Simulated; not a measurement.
Relaxation path: bcc Zr (210), 3 layers

DFT, r2SCAN, PAW with the program's default frozen-core files, scalar-relativistic; a Γ-centred 5×11×1 k mesh, Fermi–Dirac smearing of 0.1 eV, no spin polarisation. The run relaxes the atoms in the fixed cell.

Command: `dft run input.yaml --threads 1 --pin off --max-ram 3584MiB --backend cpu --events-out ev --progress --plain --runs-dir out` It took 4 min on 1 thread of Intel(R) Xeon(R) 6975P-C (Granite Rapids) (shared host), peak memory 1.6 GiB.

```yaml
crystal:
  lattice:
    - [8.0143468365, 0.0, 0.0]
    - [0.0, 3.5841248643, 0.0]
    - [0.0, 0.0, 17.6029]
  atoms:
    - { symbol: Zr, position: [0.3, 0.0, 0.4544714403] }
    - { symbol: Zr, position: [0.0, 0.5, 0.5] }
    - { symbol: Zr, position: [0.7, 0.0, 0.5455285597] }
kpoints:
  mp_grid: { grid: [5, 11, 1] }
scf:
  occupations: { method: fermi_dirac, width: 0.1 }
hamiltonian:
  xc: r2scan
  pseudopotentials: { kind: paw }
output:
  forces: true
  stress: true
  eigenvalues: true
  write_density: true
  write_potential: true
  elf: true
  volumetric_format: npy
relax:
  f_tol: 0.01
  max_steps: 40
efield:
  axis: 3
  amplitude: 0
  dipole_correction: true
```

Each step lists its free energy a cell above the last geometry, and Cartesian positions (Å) with forces (eV/Å).

The first step:

```
step 1  dF = 445.30 meV
  Zr 2.4043 0.0000 8.0000   -0.1837 0.0000 0.7125
  Zr 0.0000 1.7921 8.8015   0.0000 0.0000 0.0000
  Zr 5.6100 0.0000 9.6029   0.1837 0.0000 -0.7125
```

The PAW files were made under PBE.

Problem. Where does the relaxation end, and by which steps?

Solution. After 6 geometries, with a shortest distance of 3.039 Å. The further steps:
```
step 2  dF = 221.09 meV
  Zr 2.3797 0.0000 8.1942   0.0428 0.0000 0.4406
  Zr 0.0000 1.7921 8.8015   0.0000 0.0000 0.0000
  Zr 5.6347 0.0000 9.4087   -0.0428 0.0000 -0.4406
step 3  dF = 84.18 meV
  Zr 2.3908 0.0000 8.3887   0.1719 0.0000 0.2491
  Zr 0.0000 1.7921 8.8015   0.0000 0.0000 0.0000
  Zr 5.6236 0.0000 9.2142   -0.1719 0.0000 -0.2491
step 4  dF = 8.46 meV
  Zr 2.4477 0.0000 8.5805   0.0611 0.0000 0.0693
  Zr 0.0000 1.7921 8.8015   0.0000 0.0000 0.0000
  Zr 5.5666 0.0000 9.0224   -0.0611 0.0000 -0.0693
step 5  dF = 0.14 meV
  Zr 2.4502 0.0000 8.7734   0.0224 0.0000 -0.0002
  Zr 0.0000 1.7921 8.8015   0.0000 0.0000 0.0000
  Zr 5.5642 0.0000 8.8295   -0.0224 0.0000 0.0002
step 6  dF = 0.00 meV
  Zr 2.4546 0.0000 8.7720   0.0082 0.0000 -0.0006
  Zr 0.0000 1.7921 8.8015   0.0000 0.0000 0.0000
  Zr 5.5597 0.0000 8.8309   -0.0082 0.0000 0.0006
```
